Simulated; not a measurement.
Mg started in the widest void in rocksalt YN, 65 atoms, charge +2

All numbers come from an electronic-structure code (PAW, plane waves, no spin–orbit coupling) at the single k point (¼, ¼, ¼) without its symmetry partners. The atoms were relaxed with PBEsol in a fixed cell; other functionals are single points on those atoms unless said otherwise. The valence top and gap of the host come from its small cell on a dense mesh, with the band extrema sought between the mesh points, lined up by the mean potential, PBEsol gap 0.07 eV, HSE06 gap 1.05 eV. The charge correction uses an assumed dielectric constant of 20.

Cell: a = 9.713 Å, b = 9.713 Å, c = 9.713 Å, α = 90.00°, β = 90.00°, γ = 90.00°.

Nearest atoms after relaxation, from the placed atom (for vacancies from the middle of the vacant sites): N at 2.05 Å, N at 2.05 Å, N at 2.05 Å, N at 2.05 Å, Y at 2.45 Å, Y at 2.45 Å, Y at 2.45 Å, Y at 2.45 Å.

Chemical potentials μ are those of reference phases of the elements at zero temperature by the same functional (the usual solids, diamond for C, grey Sn, and the molecules H2, N2, O2, F2, Cl2, Br2 and S8).

```csv
functional,E(defect) − E(host) − Σ nμ + q·E_VBM (eV),monopole (eV),alignment (eV),formation energy at E_F = VBM (eV),moment (μB),"wall time, shared host"
PBEsol,2.69,0.42,0.22,3.33,0 (no spin),5.9 s on NVIDIA GB200 (relaxation)
HSE06,1.72,0.42,0.23,2.37,0 (no spin),15 s on NVIDIA GB200
```

(1) How does the monopole term follow by hand for this cubic cell?

All elements are taken at their own reference at once; growth conditions shift these energies, within the limits that competing phases set.

One k point and a cell of this size can leave errors of several tenths of an eV in such numbers.

Results:

(1) q²·α·e²/(4πε₀)/(2εL) with the Madelung constant α = 2.837 and e²/4πε₀ = 14.40 eV·Å: 4 × 2.837 × 14.40 / (2 × 20 × 9.713) = 0.42 eV.
